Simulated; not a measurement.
# Two self-consistent states of NiO, rocksalt type

An SCF can end in more than one state. Here NiO, rocksalt type, a structure type of another compound, with these elements put in, is run from each state found earlier: which lies lowest, and what else changes?

All numbers below are computed with an electronic-structure code (DFT, r2SCAN, plane waves, PAW).

## (1) Geometry

The structure is cubic, space group Fm-3m (No. 225). The conventional cell has a = 4.259 Å, b = 4.259 Å, c = 4.259 Å, α = 90.00°, β = 90.00°, γ = 90.00°. Ni (site symmetry m-3m) has 6 O at 2.13 Å as nearest neighbours. O (site symmetry m-3m) is surrounded by 6 Ni at 2.13 Å.

The coordinates stand in the input below.

The states: A, Ni1 up, Ni2 up (collinear spin); B, Ni1 up, Ni2 down (collinear spin). Each run reads its own saved solution as saved_state.

## (2) Run from state A

The input, input.yaml:

```yaml
crystal:
  lattice:
    - [4.25948395, 2.12974197, 2.12974197]
    - [2.12974197, 4.25948395, 2.12974197]
    - [2.12974197, 2.12974197, 4.25948395]
  atoms:
    - { symbol: Ni, position: [0.0, 0.0, 0.0], spin: 2.0 }
    - { symbol: Ni, position: [0.5, 0.5, 0.5], spin: 2.0 }
    - { symbol: O, position: [0.25, 0.25, 0.25] }
    - { symbol: O, position: [0.75, 0.75, 0.75] }
kpoints:
  mp_grid: { grid: [7, 7, 7], shift: [0, 0, 0] }
magnetization:
  spin_polarized: true
scf:
  occupations: { method: gaussian, width: 0.031 }
  lower_state_search: "off"
  max_iter: 200
hamiltonian:
  pseudopotentials: { kind: paw }
  xc: r2scan
basis:
  ecutwfc: 500
  fft_grid_basis: typed
output:
  forces: true
  stress: true
  eigenvalues: true
  bader: true
  populations: true
  elf: true
  write_potential: true
  volumetric_format: npy
  dos:
    e_range: [-12, 8]
    de: 0.05
    projected: { site_lists: { Ni: [Ni], O: [O] } }
checkpoint:
  read: saved_state
```

## (4) Run from state B

Edit input.yaml of step 2 so:

```diff
@@ -7,3 +7,3 @@
     - { symbol: Ni, position: [0.0, 0.0, 0.0], spin: 2.0 }
-    - { symbol: Ni, position: [0.5, 0.5, 0.5], spin: 2.0 }
+    - { symbol: Ni, position: [0.5, 0.5, 0.5], spin: -2.0 }
     - { symbol: O, position: [0.25, 0.25, 0.25] }
@@ -12,2 +12,13 @@
   mp_grid: { grid: [7, 7, 7], shift: [0, 0, 0] }
+  band_path:
+    path:
+      - [0.0, 0.0, 0.0]
+      - [0.5, 1.0, 0.5]
+      - [0.875, 1.25, 0.875]
+      - [1.125, 1.125, 0.75]
+      - [0.0, 0.0, 0.0]
+      - [1.0, 1.0, 1.0]
+      - [1.0, 1.25, 0.75]
+      - [0.5, 1.0, 0.5]
+    npoints: 8
 magnetization:
```

(Steps that only read results are left out.)

What does the calculation give? Wanted: for each run, free energy; largest site moment; size of the net moment; gap; pressure; largest force.

The runs gave:

```
state  free energy (meV/atom)  largest site moment (μB)  size of the net moment (μB/cell)  gap (eV)  pressure (GPa)  largest force (eV/Å)  SCF cycles
    A                    71.6                      1.68                              4.00      0.98            -9.7                  0.00          16
    B                     0.0                      1.60                              0.00      2.37           -12.9                  0.00          12
```

**Reading.** State B lies lowest, 71.6 meV per atom under state A. Gaps that take in a band path and gaps read on the mesh alone aren't sampled alike. At the same volume their pressures differ by 3.2 GPa. Every run converged, so convergence alone does not show that a state is the lowest.

Caveats: gaps of Fe, Co and Ni magnets can come out low on these datasets.

Cost: of two timed runs behind this (inputs of 4 atoms), the shorter needed 49 s of wall time and the longer 55 s, on one thread (processor not recorded). The program was a development build.
